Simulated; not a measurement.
## Order or clustering in the alloy of MgO and CaO, share of CaO 0.250

Calculated with an electronic-structure code (density functional theory, PAW, plane waves); no spin–orbit coupling unless a column names it. Rocksalt supercells of 64 atoms, O32Ca8Mg24, each with another arrangement on the 32 mixed sites. Volume and atoms (shape held) were relaxed with PBEsol at the single k point (¼, ¼, ¼) without its symmetry partners; HSE06 is a single point at the Γ point alone. A random alloy has 0.375 of its neighbour pairs on the mixed sites unlike.

```tsv
cell	made as	unlike share, first neighbours	second neighbours
A	quasirandom	0.375	0.375
B	random	0.406	0.417
C	random	0.396	0.417
D	clustered	0.312	0.417
```

Problem. Which arrangement is likely lowest, and does the alloy prefer like or unlike neighbours?

Solution. PBEsol: B and C (a tie); HSE06: B and C (a tie).

| cell | PBEsol (meV per atom above the lowest) | HSE06 (meV per atom above the lowest) | volume per atom (Å³) |
| --- | --- | --- | --- |
| A | 6.7 | 8.7 | 10.50 |
| B | 0.0 | 0.0 | 10.47 |
| C | 0.0 | 0.0 | 10.48 |
| D | 0.5 | 1.0 | 10.50 |

By PBEsol the spread is 0.43 eV for the cell, 53 meV per atom of the rarer kind; kT is 26 meV at 300 K and 86 meV at 1000 K. No preference is resolved: the energy doesn't follow the share of unlike first neighbours alone.

The columns differ in their k point as well as in the functional.

One sample of each arrangement in one small cell. Such cells bear on short-range order within one coherent crystal, not on whether the alloy separates into two; ordered cells could also gain by a change of shape or angles that was held.

Time and hardware: 10 timed runs behind this (inputs of 64 atoms) needed 3.5 s to 4 min of wall time each (median 56 s), on 7 to 8 threads of Arm Neoverse V2, plus one NVIDIA GB300 GPU for 3 of the runs. Launch command of the longest: `dft run in.yaml --threads 7 --pin off --max-ram 26600MiB --runs-dir r --events-out ev --progress --plain`. The hosts were shared, and the program was a development build.
